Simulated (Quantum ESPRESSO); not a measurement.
TePd:

```
Pd Te
1.0
     3.63109    0.00000    0.00000
     0.00000    3.63109    0.00000
     0.00000    0.00000    3.63109
Pd Te
1 1
Direct
  0.00000 0.00000 0.00000
  0.50000 0.50000 0.50000
```

Measurements of this composition are mostly on another form, of space group No. 194.

Base run:

```yaml
Program: Quantum ESPRESSO 7.5
Functional: PBE
Potentials_or_basis: SSSP 1.3 efficiency PBE
Cutoff: 816 eV
Density_cutoff: 5987 eV
k_mesh: 7 × 7 × 7
Occupations: fermi-dirac, width 0.05 eV
Spin: no spin polarisation
Hubbard_terms: Pd d U = 5 eV
```

Its results: band gap on the k mesh none (metal or under the smearing width); pressure -9.4 GPa.

The run is repeated on the same cell with these changes: hubbard terms from Pd d U = 5 eV to Pd d U = 1 eV. What comes out?

Band gap on the k mesh none (metal or under the smearing width); pressure -10.3 GPa.

Caveats: U without spin polarisation on a metal has little footing; the U is typed as a test and isn't derived for this compound.

Not every run made on this cell is shown here.

Time and hardware: of two timed runs behind this (PBE+U single point; inputs of 2 atoms), the shorter took 20 s of wall time and the longer 22 s, on one thread of Arm Neoverse V2. The hosts were shared with other jobs, which can slow a run.
